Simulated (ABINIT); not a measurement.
# Si2W (Fm-3m) in ABINIT: further runs, part 2 of 2

ABINIT 10.8.3 (patched build). The steps go on from the part before.

### Step 3. Single point, SCAN

run.abi reads:

```
# Pseudopotentials
pp_dirpath "./"
pseudos "Si.GGA_PBE-JTH.xml, W.GGA_PBE-JTH.xml"

# Structure
acell 7.8707250402 7.8707250402 7.8707250402
rprim
     0.0000000000     0.7071067812     0.7071067812
     0.7071067812     0.0000000000     0.7071067812
     0.7071067812     0.7071067812     0.0000000000
ntypat 2
znucl 14 74
natom 3
typat 1 1 2
xcart
     1.4725528150     1.4725528150     1.4725528150
     4.4176584450     4.4176584450     4.4176584450
     0.0000000000     0.0000000000     0.0000000000 Angstrom
chkprim 0
chksymtnons 0
tolsym 1.0e-6

# Plane-wave basis
ecut 489.804952 eV
pawecutdg 36.0

# k points
kptopt 1
ngkpt 8 8 8
nshiftk 1
shiftk 0.0 0.0 0.0

# Exchange and correlation
ixc -263267
usekden 1
pawxcdev 0

# Bands and occupations
nband 15
occopt 3
tsmear 0.05 eV

# SCF cycle
nstep 100
tolvrs 1.0e-7

# Output
iomode 3
prtwf 0
prtden 0
prteig 0
prtebands 0
enunit 2
```

Potentials or basis: JTH PAW PBE v2.0.

Started as:

```bash
$ abinit run.abi > log 2>&1
```

run.abo:

```text
.Version 10.8.3 of ABINIT
 Symmetries : space group Fm -3 m (#225); Bravais cF (face-center cubic)
================================================================================
 Values of the parameters that define the memory need of the present run
     intxc =       0    ionmov =       0      iscf =      17    lmnmax =      18
     lnmax =       6     mgfft =      32  mpssoang =       3    mqgrid =    3001
     natom =       3  nloc_mem =       2    nspden =       1   nspinor =       1
    nsppol =       1      nsym =      48    n1xccc =       1    ntypat =       2
    occopt =       3   xclevel =       2
       mpw =        1283          nfft =       32768          nkpt =          29
 PAW method is used; the additional fine FFT grid is defined by:
   mgfftf=        45    nfftf =     91125
================================================================================
================================================================================

--------------------------------------------------------------------------------
------------- Echo of variables that govern the present computation ------------
--------------------------------------------------------------------------------
 -outvars: echo values of preprocessed input variables --------
            acell      7.8707250402E+00  7.8707250402E+00  7.8707250402E+00 Bohr
              amu      2.80855000E+01  1.83850000E+02
          chkprim           0
      chksymtnons           0
             ecut      1.80000000E+01 Hartree
           enunit           2
              ixc     -263267
         kptrlatt        8    0    0      0    8    0      0    0    8
          kptrlen      6.29658003E+01
            natom           3
            nband          15
            ngfft          32      32      32
          ngfftdg          45      45      45
             nkpt          29
            nstep         100
             nsym          48
           ntypat           2
           occopt           3
        pawecutdg      3.60000000E+01 Hartree
         pawxcdev           0
           prtden           0
        prtebands           0
           prteig           0
          prtkden           1
            prtwf           0
            rprim      0.0000000000E+00  7.0710678120E-01  7.0710678120E-01
                       7.0710678120E-01  0.0000000000E+00  7.0710678120E-01
                       7.0710678120E-01  7.0710678120E-01  0.0000000000E+00
          spgroup         225
           tolsym      1.00000000E-06
           tolvrs      1.00000000E-07
           tsmear      1.83746611E-03 Hartree
            typat      1  1  2
          usekden           1
           useylm           1
           xangst      1.4725528140E+00  1.4725528140E+00  1.4725528140E+00
                       4.4176584421E+00  4.4176584421E+00  4.4176584421E+00
                       0.0000000000E+00  0.0000000000E+00  0.0000000000E+00
            xcart      2.7827215244E+00  2.7827215244E+00  2.7827215244E+00
                       8.3481645733E+00  8.3481645733E+00  8.3481645733E+00
                       0.0000000000E+00  0.0000000000E+00  0.0000000000E+00
             xred      2.5000000000E-01  2.5000000000E-01  2.5000000000E-01
                       7.5000000000E-01  7.5000000000E-01  7.5000000000E-01
                       0.0000000000E+00  0.0000000000E+00  0.0000000000E+00
            znucl       14.00000   74.00000

================================================================================

[... 157 lines left out ...]
 Atom  Sphere_radius  Integrated_density
    1        1.90945          1.47023691
    2        1.90945          1.47023691
    3        2.41189         11.94970050

================================================================================

 ----iterations are completed or convergence reached----

 Mean square residual over all n,k,spin=   30.362E-10; max=  13.105E-07
 reduced coordinates (array xred) for    3 atoms
       0.250000000000      0.250000000000      0.250000000000
       0.750000000000      0.750000000000      0.750000000000
       0.000000000000      0.000000000000      0.000000000000
 rms dE/dt=  0.0000E+00; max dE/dt=  0.0000E+00; dE/dt below (all hartree)
    1       0.000000000000      0.000000000000      0.000000000000
    2       0.000000000000      0.000000000000      0.000000000000
    3       0.000000000000      0.000000000000      0.000000000000

 cartesian coordinates (angstrom) at end:
    1      1.47255281402551     1.47255281402551     1.47255281402551
    2      4.41765844207653     4.41765844207653     4.41765844207653
    3      0.00000000000000     0.00000000000000     0.00000000000000

 cartesian forces (hartree/bohr) at end:
    1     -0.00000000000000    -0.00000000000000    -0.00000000000000
    2     -0.00000000000000    -0.00000000000000    -0.00000000000000
    3     -0.00000000000000    -0.00000000000000    -0.00000000000000
 frms,max,avg= 0.0000000E+00 0.0000000E+00   0.000E+00  0.000E+00  0.000E+00 h/b

 cartesian forces (eV/Angstrom) at end:
    1     -0.00000000000000    -0.00000000000000    -0.00000000000000
    2     -0.00000000000000    -0.00000000000000    -0.00000000000000
    3     -0.00000000000000    -0.00000000000000    -0.00000000000000
 frms,max,avg= 0.0000000E+00 0.0000000E+00   0.000E+00  0.000E+00  0.000E+00 e/A
 length scales=  7.870725040200  7.870725040200  7.870725040200 bohr
              =  4.165008321732  4.165008321732  4.165008321732 angstroms
 Fermi (or HOMO) energy (hartree) =   0.27355   Average Vxc (hartree)=  -0.43290
 Eigenvalues (hartree) for nkpt=  29  k points:
 kpt#   1, nband= 15, wtk=  0.00195, kpt=  0.0000  0.0000  0.0000 (reduced coord)
  -2.45911   -1.12927   -1.12927   -1.12927   -0.18412    0.10170    0.10170    0.10170
   0.18629    0.24055    0.24055    0.41565    0.41565    0.41565    0.43688
      occupation numbers for kpt#   1
   2.00000    2.00000    2.00000    2.00000    2.00000    2.00000    2.00000    2.00000
   2.00000    2.00000    2.00000    0.00000    0.00000    0.00000    0.00000
 prteigrs : prtvol=0 or 1, do not print more k-points.

 Fermi (or HOMO) energy (eV) =   7.44378   Average Vxc (eV)= -11.77987
 Eigenvalues (   eV  ) for nkpt=  29  k points:
 kpt#   1, nband= 15, wtk=  0.00195, kpt=  0.0000  0.0000  0.0000 (reduced coord)
 -66.91578  -30.72912  -30.72912  -30.72912   -5.01024    2.76748    2.76748    2.76748
   5.06926    6.54564    6.54564   11.31038   11.31038   11.31038   11.88816
 prteigrs : prtvol=0 or 1, do not print more k-points.

--- !EnergyTerms
iteration_state     : {dtset: 1, }
comment             : Components of total free energy in Hartree
kinetic             :  1.00800828501147E+01
hartree             :  1.89639047736913E+01
xc                  : -1.17077977358097E+01
Ewald energy        : -5.65926940332049E+01
psp_core            :  3.60767115893664E+00
local_psp           : -4.74957958939157E+01
PAW spherical_terms :  5.13480953496209E+01
internal            : -3.17965335305668E+01
'-kT*entropy'       : -5.82917477970686E-04
total_energy        : -3.17971164480448E+01
total_energy_eV     : -8.65243617176182E+02
...

--- !EnergyTermsDC
iteration_state     : {dtset: 1, }
comment             : '"Double-counting" decomposition of free energy'
band_energy         : -1.01777975508226E+01
Ewald energy        : -5.65926940332049E+01
psp_core            :  3.60767115893664E+00
xc_dc               : -2.28437669084574E+01
PAW spherical_terms :  5.42100230902235E+01
internal            : -3.17965642433248E+01
'-kT*entropy'       : -5.82917477970686E-04
total_energy_dc     : -3.17971471608028E+01
total_energy_dc_eV  : -8.65244452912904E+02
...

--- !EnergyTermsWithPAWCore
iteration_state     : {dtset: 1, }
comment             : 'Components of total free energy, including PAW core contributions'
Total energy        : -1.67245215369492E+04
Total energy DC     : -1.67245215676620E+04
Total energy (eV)   : -4.55097415321153E+05
Total energy DC (eV): -4.55097416156890E+05
...

 Cartesian components of stress tensor (hartree/bohr^3)
  sigma(1 1)=  1.83183523E-04  sigma(3 2)=  0.00000000E+00
  sigma(2 2)=  1.83183523E-04  sigma(3 1)=  0.00000000E+00
  sigma(3 3)=  1.83183523E-04  sigma(2 1)=  0.00000000E+00

-Cartesian components of stress tensor (GPa)         [Pressure= -5.3894E+00 GPa]
- sigma(1 1)=  5.38944532E+00  sigma(3 2)=  0.00000000E+00
- sigma(2 2)=  5.38944532E+00  sigma(3 1)=  0.00000000E+00
- sigma(3 3)=  5.38944532E+00  sigma(2 1)=  0.00000000E+00

== END DATASET(S) ==============================================================
================================================================================

 -outvars: echo values of variables after computation  --------
            acell      7.8707250402E+00  7.8707250402E+00  7.8707250402E+00 Bohr
           etotal     -3.1797147161E+01
            fcart     -0.0000000000E+00 -0.0000000000E+00 -0.0000000000E+00
                      -0.0000000000E+00 -0.0000000000E+00 -0.0000000000E+00
                      -0.0000000000E+00 -0.0000000000E+00 -0.0000000000E+00
            rprim      0.0000000000E+00  7.0710678120E-01  7.0710678120E-01
                       7.0710678120E-01  0.0000000000E+00  7.0710678120E-01
                       7.0710678120E-01  7.0710678120E-01  0.0000000000E+00
           strten      1.8318352319E-04  1.8318352319E-04  1.8318352319E-04
                       0.0000000000E+00  0.0000000000E+00  0.0000000000E+00
           xangst      1.4725528140E+00  1.4725528140E+00  1.4725528140E+00
                       4.4176584421E+00  4.4176584421E+00  4.4176584421E+00
                       0.0000000000E+00  0.0000000000E+00  0.0000000000E+00
             xred      2.5000000000E-01  2.5000000000E-01  2.5000000000E-01
                       7.5000000000E-01  7.5000000000E-01  7.5000000000E-01
                       0.0000000000E+00  0.0000000000E+00  0.0000000000E+00
 Calculation completed.
```

Run time: 4.4 min. Hardware: 1 thread of Arm Neoverse V2, shared host; peak memory 0.15 GiB.

Results:

* Free energy: -865.2445 eV
* Pressure: -5.4 GPa
* Band gap on the k mesh: none (metal or under the smearing width)
* Valence electrons inside the program's atomic spheres: Si 1.47; W 11.95

Levels at points of the mesh, in eV from the Fermi level:
```
           k point  band 7  band 8  band 9  band 10  band 11  band 12  band 13  band 14  band 15
(0.00, 0.00, 0.00)   -4.68   -4.68   -2.37    -0.90    -0.90     3.87     3.87     3.87     4.44
(0.50, 0.00, 0.00)   -3.95   -3.95   -2.24    -0.32    -0.32    -0.23    -0.23     1.01     5.93
(0.50, 0.50, 0.00)   -6.99   -3.07   -3.07    -1.43    -1.21    -1.21     0.56     5.42     6.55
```

Caveat: totals of a meta-GGA on PAW files have another zero than those of a GGA; the PAW data sets were made with another functional, which shifts forces and pressure a little.
